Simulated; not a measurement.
input.yaml

```yaml
crystal:
  lattice:
    - [2.1879027727, 1.2631862548, 3.8431662947]
    - [-2.1879027727, 1.2631862548, 3.8431662947]
    - [0.0, -2.5263725096, 3.8431662947]
  atoms:
    - { symbol: Sb, position: [0.232679776, 0.232679776, 0.232679776] }
    - { symbol: Sb, position: [0.767320224, 0.767320224, 0.767320224] }
hamiltonian:
  xc: pbe
  pseudopotentials:
    kind: paw_fr
    paw:
      Sb: "pseudopotentials/Sb.paw"
basis:
  ecutwfc: 420
  fft_grid_basis: typed
kpoints:
  mp_grid: { grid: [9, 9, 9], shift: [0, 0, 0] }
magnetization:
  noncollinear: true
  spin_orbit: true
scf:
  occupations: { method: fermi_dirac, width: 0.1 }
```

and its output:

```
Engine: dft, x86_64-unknown-linux-gnu
Pseudopotentials: kind: paw_fr
Pseudopotential: Sb, paw_fr, valence charge 15, recommended cutoff 420 eV (normal) 
Functional definition: PBE
  parameter kappa = 0.804
  parameter beta = 0.06672455060314922
  exchange = pbe_x(kappa = kappa, mu = beta*pi^2/3)
  correlation = pbe_c(beta = beta)
non-collinear run that drives no moment, with spin-orbit: no starting moment large enough to seed its density (crystal.atoms[].spin), no starting occupations that ask for one, no magnetisation constraint and no magnetic field, so the semilocal B_xc is pinned to zero
Crystal: 2 atoms, lattice volume = 63.729 Å³
Basis set: ecut = 420 eV, 1273 PW (Γ)
Bands: 38, of which v1, the nominal top of the filled ones, is band 30 counted from 1 (29 counted from 0)
Symmetry: 12 space group operations + 12 with time reversal
Magnetic group: BNS 166.98 (UNI 1328), of the structure as read, at distance tolerance 4.0e-5 Å
k-points: 85 of 729
Projection manifold: j_resolved (fully-relativistic pseudo-atomic orbitals)
Non-local potential: Sb, projectors of the file, l = 0: 2, l = 1: 4, l = 2: 4, l = 3: 4
PAW form: soft (Blöchl's): semilocal exchange-correlation on the pseudo side does not see the compensation charge
PAW one-centre angular grid: Sb, 590 points (default); XC on 96 Gauss nodes
Initial density: superposition of atomic densities (chi_scale 0.1, normalization cell)
Initial wavefunctions: pseudopotential atomic-orbital guess
Functional: x = pbe(κ = 0.804, μ = 0.2195149727645171), c = pbe(β = 0.06672455060314922)
SCF iter   1: F=—  HF=-12973.812601 eV  |F-HF|=—  |Δ(HF+E_count)|=         —  Δρ=1.44e-2  dr2=9.97e-2  dr2_m=0.00e0 (ungated)  ethr=3.10e-3  |M|=0.00e0 ∫|m|=0.00e0 μB  |m|>n=0.0e0 m-floor=0.0e0 τ_xc=0.0e0  β_m=0.30  ⟨swp⟩=10.4  Hψ=9166  notcnv=0  defer=2
spin=Noncollinear: Kerker preconditioning applied to the charge; magnetization (m_x, m_y, m_z) channels mix plain (no charge-response kernel on spin).
SCF iter   2: F=—  HF=-12973.813872 eV  |F-HF|=—  |Δ(HF+E_count)|=   1.27e-3  Δρ=1.14e-2  dr2=6.45e-2  dr2_m=0.00e0 (ungated)  ethr=3.32e-4  |M|=0.00e0 ∫|m|=0.00e0 μB  |m|>n=0.0e0 m-floor=0.0e0 τ_xc=0.0e0  β_m=0.59  ⟨swp⟩=1.0  Hψ=1958  notcnv=0  defer=4
SCF iter   3: F=—  HF=-12973.817073 eV  |F-HF|=—  |Δ(HF+E_count)|=   3.20e-3  Δρ=2.31e-3  dr2=3.60e-3  dr2_m=0.00e0 (ungated)  ethr=2.15e-4  |M|=0.00e0 ∫|m|=0.00e0 μB  |m|>n=0.0e0 m-floor=0.0e0 τ_xc=0.0e0  β_m=0.64  ⟨swp⟩=2.1  Hψ=2737  notcnv=0  defer=4
SCF iter   4: F=—  HF=-12973.816825 eV  |F-HF|=—  |Δ(HF+E_count)|=   2.48e-4  Δρ=1.02e-3  dr2=1.07e-3  dr2_m=0.00e0 (ungated)  ethr=1.20e-5  |M|=0.00e0 ∫|m|=0.00e0 μB  |m|>n=0.0e0 m-floor=0.0e0 τ_xc=0.0e0  β_m=0.82  ⟨swp⟩=2.0  Hψ=2829  notcnv=0  defer=4
SCF iter   5: F=—  HF=-12973.816994 eV  |F-HF|=—  |Δ(HF+E_count)|=   1.69e-4  Δρ=3.68e-4  dr2=1.64e-4  dr2_m=0.00e0 (ungated)  ethr=3.55e-6  |M|=0.00e0 ∫|m|=0.00e0 μB  |m|>n=0.0e0 m-floor=0.0e0 τ_xc=0.0e0  β_m=0.91  ⟨swp⟩=3.0  Hψ=2868  notcnv=0  defer=4
SCF iter   6: F=—  HF=-12973.817100 eV  |F-HF|=—  |Δ(HF+E_count)|=   1.06e-4  Δρ=6.99e-5  dr2=2.06e-6  dr2_m=0.00e0 (ungated)  ethr=5.45e-7  |M|=0.00e0 ∫|m|=0.00e0 μB  |m|>n=0.0e0 m-floor=0.0e0 τ_xc=0.0e0  β_m=0.96  ⟨swp⟩=2.0  Hψ=2013  notcnv=0  defer=4
SCF iter   7: F=—  HF=-12973.817078 eV  |F-HF|=—  |Δ(HF+E_count)|=   2.18e-5  Δρ=1.28e-5  dr2=8.74e-8  dr2_m=0.00e0 (ungated)  ethr=3.33e-10  |M|=0.00e0 ∫|m|=0.00e0 μB  |m|>n=0.0e0 m-floor=0.0e0 τ_xc=0.0e0  β_m=0.98  ⟨swp⟩=1.3  Hψ=4921  notcnv=0
SCF iter   8: F=-12973.817079 eV  HF=-12973.817079 eV  |F-HF|=4.61e-9  |Δ(HF+E_count)|=   1.26e-7  Δρ=2.95e-6  dr2=8.31e-9  dr2_m=0.00e0 (ungated)  ethr=2.91e-10  |M|=0.00e0 ∫|m|=0.00e0 μB  |m|>n=0.0e0 m-floor=0.0e0 τ_xc=0.0e0  ⟨swp⟩=1.0  Hψ=3979  notcnv=0
SCF 1 converged in 8 iterations: F = -12973.817079 eV  dr2 = 8.31e-9
SCF converged after 8 iterations
Magnetization: |M| = 0.0000 μB,  M = (+0.0000, +0.0000, +0.0000) μB
Absolute magnetization: 0.0000 μB (∫|m|)
  site 0: m = (+0.0000, +0.0000, +0.0000) μB, |m| = 0.0000 μB  (R = 1.22 Å)
  site 1: m = (+0.0000, +0.0000, +0.0000) μB, |m| = 0.0000 μB  (R = 1.22 Å)
Free energy (F): -12973.817079 eV
Harris-Foulkes:  -12973.817079 eV  (|F-HF|=4.61e-9)
Internal energy: -12973.808751 eV  (E = F + TS)
E sigma→0 (E₀):  -12973.812915 eV
Entropy (-TS):   -0.008327 eV (-4.164 meV/atom)
Fermi energy:    9.244045 eV
--- Per-component energies (eV) ---
  E_band       = -358.765064
  E_kinetic    = 412.980279
  E_local      = -3280.506295  (includes V_loc(G=0)·N_el)
  E_nonlocal   = 724.887120
  E_hartree    = 1482.151898
  E_xc         = -276.669855
  E_vxc        = -191.943046  (∫ρ·V_xc dr)
  E_paw        = -9155.611978  (= ΣΔE_a)
  E_vpaw       = -988.487820  (= ΣTr[D̂ρ^β])
  E_aug_tail   = -0.000003  (compensation charges beyond the density's cutoff)
  E_ewald      = -2881.039916
  E_smearing   = -0.008327  (= −TS)
  E_closure    = -0.000000  (closes the sum)
  Σ components = -12973.817079   (vs F -12973.817079, Δ=0.00e0)
```

The run behind this (2 atoms in its input) took 32 s on one thread (processor not recorded). The program was a development build.
